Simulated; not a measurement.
Property card for SnCl4

These are results of an electronic-structure code, DFT PBE, scalar-relativistic, plane waves, PAW, not measurements.

Plane waves to 420 eV, a k mesh through Γ of 8×8×6 on the computed 5-atom cell and Gaussian smearing (0.10 eV); no spin polarisation.

The structure is relaxed at this level of theory with its symmetry kept, and needn't be the ground state of this composition.

Space group P4/mmm (No. 123), tetragonal, a = 4.488 Å, c = 7.480 Å. Sn has 8 Cl at 2.73 Å; Cl has 2 Sn at 2.73 Å and 5 Cl at 3.11–3.17 Å.

| Item | Value |
| --- | --- |
| Volume per atom | 30.13 Å³ |
| Formation energy from the elements' standard states (uncorrected) | -0.500 eV/atom |
| Kohn–Sham band gap | none (metal) |
| Density of states at the Fermi level | 1.7 states/eV per cell |
| Orbital (Löwdin) character within 0.5 eV of the Fermi level | Cl 3p 85 %, Sn 5s 14 % |
| Bader charge by site (e) | Sn (1 in the cell) 1.78, Cl (4 in the cell) -0.45 |

The cell holds layers, chains or molecules and no dispersion correction was added, so their binding is poorly described.

The cell was found from a structure generator's guess, not taken from experiment. Löwdin shares on free-atom orbitals overweight diffuse shells.

Wall-clock times with 5 atoms in the input, where recorded: PBE cell relaxation, 19 s; PBE single point, 48 s. They ran on one thread of Intel Xeon Platinum 8488C (Sapphire Rapids). The times give a sense of scale, and aren't a controlled comparison. The hosts were shared, and the program was a development build.
